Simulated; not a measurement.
MgBr2 (3R-MoS2 type), relaxed with r2SCAN+rVV10, was run in a plane-wave code under altered settings. All numbers are computed, without spin polarisation but where a row says otherwise.

```
Mg Br
1.0
     1.86147    1.07472    6.63310
    -1.86147    1.07472    6.63310
     0.00000   -2.14944    6.63310
Mg Br
1 2
Direct
  0.00000 0.00000 0.00000
  0.41688 0.41688 0.41688
  0.24979 0.24979 0.24979
```

The base run's other keys:
```yaml
kpoints:
  mp_grid: { grid: [4, 4, 4] }
hamiltonian:
  xc: hse06
scf:
  occupations: { method: fixed }
  n_extra_bands: 4
```

It takes 16 iterations with 1541 plane waves at 420 eV and 13 k points, and leaves a mean stress of +0.81 GPa. The gap over this mesh is 4.627 eV. It ran on 4 threads of Arm Neoverse N1 (shared host).

Outcomes, with energy and stress as changes against the base:
```csv
setting,outcome,ΔF (meV/atom),Δ mean stress (GPa),gap on the mesh (eV),iterations,wall time
"PBE hybrid, exx coeff 0.05, omega 0.3 1/Å",converged,–,+0.8,3.676,11,20 s
"PBE hybrid, exx coeff 1.0, omega 0.5 1/Å",converged,–,-1.8,5.999,21,29 s
"PBE hybrid, exx coeff 0.05, omega 0.5 1/Å",converged,–,+0.9,3.614,10,20 s
"PBE hybrid, exx coeff 0.2, omega 0.5 1/Å",converged,–,+0.4,3.971,14,21 s
scf.occupations: cold 0.2,converged,0.0,0.0,4.627,17,24 s
```
A dash marks a value that wasn't obtained or can't be compared. Stress is positive in compression. The base took 24 s.

- PBE hybrid, exx coeff 0.05, omega 0.3 1/Å. That is 5 % exact exchange, screened with ω = 0.3 1/Å, against HSE06's 25 % screened at 0.208 1/Å. The mean stress moves by +0.8 GPa and the gap on the mesh by -0.951 eV (to 3.676). Totals of different functionals aren't comparable.
- PBE hybrid, exx coeff 1.0, omega 0.5 1/Å. That is 100 % exact exchange, screened with ω = 0.5 1/Å, against HSE06's 25 % screened at 0.208 1/Å. The mean stress moves by -1.8 GPa and the gap on the mesh by +1.372 eV (to 5.999). Totals of different functionals aren't comparable.
- PBE hybrid, exx coeff 0.05, omega 0.5 1/Å. That is 5 % exact exchange, screened with ω = 0.5 1/Å, against HSE06's 25 % screened at 0.208 1/Å. The mean stress moves by +0.9 GPa and the gap on the mesh by -1.013 eV (to 3.614). Totals of different functionals aren't comparable.
- PBE hybrid, exx coeff 0.2, omega 0.5 1/Å. That is 20 % exact exchange, screened with ω = 0.5 1/Å, against HSE06's 25 % screened at 0.208 1/Å. The mean stress moves by +0.4 GPa and the gap on the mesh by -0.656 eV (to 3.971). Totals of different functionals aren't comparable.

Within 1 meV an atom, 0.1 GPa and 0.005 eV of the base stay: scf.occupations: cold 0.2.

Spin-orbit coupling is left out.

The stress of a hybrid is loosely converged in these runs.
